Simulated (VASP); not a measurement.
Here is a VASP 6.6.1 calculation.

The input INCAR:

```
  PREC = Accurate
  ENCUT = 600
  EDIFF = 1E-6
  ISMEAR = 1
  SIGMA = 0.2
  LREAL = F
  LASPH = T
  NELM = 80
  ALGO = Normal
  ISIF = 3
  LWAVE = F
  LCHARG = F
  GGA = PE
  IBRION = 2
  NSW = 40
  EDIFFG = -0.01
```

KPOINTS

```
regular mesh
0
Gamma
  8 8 8
```

Contents of POSCAR:

```
ZrCu
1.0
    0.0000000000      2.9159500000      2.9159500000
    2.9159500000      0.0000000000      2.9159500000
    2.9159500000      2.9159500000      0.0000000000
Zr Cu
1 1
Direct
    0.0000000000      0.0000000000      0.0000000000
    0.2500000000      0.2500000000      0.2500000000
```

Potentials or basis: VASP PAW PBE potentials, release 64 (Zr_sv, Cu).

Run with:

```sh
$ cat potpaw_PBE.64/Zr_sv/POTCAR potpaw_PBE.64/Cu/POTCAR > POTCAR
$ mpirun -np 1 vasp_std > vasp.out
```

(1) Estimate the band gap on the k mesh.

(2) What does it give for the relaxed cell?

(3) Predict the space group after relaxing (to 0.05 Å).

Answers

(1) none (metal or under the smearing width).

(2) a = 4.126 Å, b = 4.126 Å, c = 4.126 Å, α = 60.00°, β = 60.00°, γ = 60.00°.

(3) F-43m (No. 216).

Time and hardware: the PBE cell relaxation behind this (2 atoms in its input) took 54 s on one MPI rank of Intel Xeon Platinum 8375C (Ice Lake). The host was shared with other jobs.
